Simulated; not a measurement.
Computed with DFT PBE, scalar-relativistic, plane waves, PAW. Settings: cutoff 420 eV, Γ-centred meshes spaced at most about 0.3 Å⁻¹, and about 0.25 Å⁻¹ or finer for metals (2π included), Gaussian smearing. No spin polarisation.

Each guess is relaxed in cell and atoms at zero pressure, on a coarse mesh first where it starts far from rest and then on a converged one. The steps can't lower the symmetry of the start, but it can rise. Energies are static (0 K, no zero-point motion).

Two unrelaxed guesses for Ge2Te3O:

A.

```yaml
crystal:
  lattice:
    - [4.77861, 0.00000, 0.00000]
    - [-2.38931, 4.13840, 0.00000]
    - [0.00000, 0.00000, 7.78051]
  atoms:
    - { symbol: Ge, position: [0.33333, 0.66667, 0.26270] }
    - { symbol: Ge, position: [0.66667, 0.33333, 0.73730] }
    - { symbol: Te, position: [0.00000, 0.00000, 0.50000] }
    - { symbol: Te, position: [0.66667, 0.33333, 0.36212] }
    - { symbol: Te, position: [0.33333, 0.66667, 0.63788] }
    - { symbol: O, position: [0.00000, 0.00000, 0.00000] }
```

B.

```yaml
crystal:
  lattice:
    - [-3.16567, 3.44551, 3.88238]
    - [3.16567, -3.44551, 3.88238]
    - [3.16567, 3.44551, -3.88238]
  atoms:
    - { symbol: Ge, position: [0.10013, 0.60013, 0.50000] }
    - { symbol: Ge, position: [0.89987, 0.39987, 0.50000] }
    - { symbol: Te, position: [0.50000, 0.50000, 0.00000] }
    - { symbol: Te, position: [0.69315, 0.19315, 0.50000] }
    - { symbol: Te, position: [0.30685, 0.80685, 0.50000] }
    - { symbol: O, position: [0.50000, 0.00000, 0.50000] }
```

Question: Do they relax into the same structure? If not, which is lower?

Answer: No. A ends lower, by 0.38 eV/atom. A: P-3m1 at 25.6 Å³/atom → P-3m1 at 22.9 Å³/atom; B: Immm at 28.2 Å³/atom → Immm at 33.5 Å³/atom. Counting Ge or Te atoms around O (for each partner element, those within 1.25 times its shortest distance or 1.15 times the sum of covalent radii, where it is the nearest in units of that sum or under 1.3; the shortest distance is added where it is long for a bond), the end of A has O 6 from 2.5 Å and the end of B has O 2. End of A. Conventional cell: a = 3.843 Å, c = 10.729 Å. Around Ge lie 3 O at 2.49 Å, 3 Te at 2.91 Å and 3 Ge at 3.17 Å; Te on a site of symmetry -3m has 6 Te at 3.23 Å and 6 Te at 3.84 Å; O has 6 Ge at 2.49 Å; 1 more site not described. End of B. Conventional cell: a = 4.875 Å, b = 6.738 Å, c = 12.237 Å. Ge has 3 Te at 2.70–2.81 Å and 1 Ge at 2.78 Å; Te on a site of symmetry mmm is surrounded by 4 Ge at 2.81 Å; O is surrounded by 2 Te at 2.02 Å; 1 more site not described.

Ends held by symmetry can be saddle points. Neither end is the lowest form computed: that has space group P6/mmm (No. 191) and lies 119 meV/atom below the better end. Even the lowest of the cells shown lies +0.04 eV/atom against the elements. Weakly bound directions are ill-defined at this level, which has no dispersion term (Immm), and this can change margins and order among such cells. Spin–orbit coupling, which can matter for Te, is left out. Some structure types and database cells were kept out of the candidates from the start, so a known form may be missing.
